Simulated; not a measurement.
Theory: DFT PBE, scalar-relativistic, plane waves, PAW. All cells share a 420 eV cutoff and Γ-centred k meshes spaced about 0.3 Å⁻¹ or finer (0.25 for metals, 2π included). No spin polarisation in the final relaxations.

Each of these unrelaxed guesses is relaxed in cell and atoms within its symmetry. A guess keeps its type if space group and coordination stay and the shape of the cell changes little (axis ratios within about 15 %, angles within 6°); the volume may change.

1. ZrNb2B4

```cif
data_structure
_symmetry_space_group_name_H-M 'R3m:H'
_symmetry_Int_Tables_number 160
_cell_length_a 3.1200
_cell_length_b 3.1200
_cell_length_c 27.9000
_cell_angle_alpha 90.000
_cell_angle_beta 90.000
_cell_angle_gamma 120.000
_cell_volume 235.20
loop_
_atom_site_label
_atom_site_type_symbol
_atom_site_symmetry_multiplicity
_atom_site_Wyckoff_symbol
_atom_site_fract_x
_atom_site_fract_y
_atom_site_fract_z
_atom_site_occupancy
Zr1 Zr 3 a 0.00000 0.00000 0.12350 1
Nb1 Nb 3 a 0.00000 0.00000 0.00000 1
Nb2 Nb 3 a 0.66667 0.33333 0.20983 1
B1 B 3 a 0.33333 0.66667 0.06167 1
B2 B 3 a 0.66667 0.33333 0.06173 1
B3 B 3 a 0.00000 0.00000 0.27160 1
B4 B 3 a 0.33333 0.66667 0.27167 1
```

2. Te2Mo2Pt

```cif
data_structure
_symmetry_space_group_name_H-M 'P-3m1'
_symmetry_Int_Tables_number 164
_cell_length_a 4.5983
_cell_length_b 4.5983
_cell_length_c 7.1079
_cell_angle_alpha 90.000
_cell_angle_beta 90.000
_cell_angle_gamma 120.000
_cell_volume 130.16
loop_
_atom_site_label
_atom_site_type_symbol
_atom_site_symmetry_multiplicity
_atom_site_Wyckoff_symbol
_atom_site_fract_x
_atom_site_fract_y
_atom_site_fract_z
_atom_site_occupancy
Te1 Te 2 d 0.33333 0.66667 0.64647 1
Mo1 Mo 2 d 0.33333 0.66667 0.25545 1
Pt1 Pt 1 a 0.00000 0.00000 0.00000 1
```

**Question.** Which guesses survive the relaxation?

**Answer.** Guess 1 keeps its type.

| guess | kept | start group | end group | V start (Å³/atom) | V end | b/a and c/a, end over start | nearest neighbours start | nearest neighbours end |
| --- | --- | --- | --- | --- | --- | --- | --- | --- |
| 1 | yes | R3m | R3m | 11.2 | 11.3 | 1.00, 0.99 | B 3, Nb 6/12, Zr 6 | B 3, Nb 6/12, Zr 6 |
| 2 | no | P-3m1 | P-3m1 | 26.0 | 26.4 | 1.00, 1.11 | Mo 4, Pt 12, Te 4 | Mo 10, Pt 6, Te 4 |

Neighbours count within 15 % of an atom's shortest distance; end groups are read at 0.02 Å (0.05 Å in metals).

No dispersion correction is applied, so the spacing and binding between layers, chains or molecules are poorly described (Te2Mo2Pt P-3m1). Spin–orbit coupling, which can matter for Pt and Te, is left out. Cells relaxed within their symmetry can be saddle points.

In counts of neighbours, a slash parts the counts of unlike sites.

Time and hardware: 4 of the runs behind this (PBE cell relaxation; inputs of 5 to 7 atoms) needed 34 s to 3 min of wall time each, on one thread of Arm Neoverse V2 or Intel Xeon Platinum 8488C (Sapphire Rapids). Launch command: `dft run input.yaml --threads 1 --pin off --max-ram 2560MiB --backend cpu --events-out ev --progress --plain --runs-dir out`. The hosts were shared, and the program was a development build.
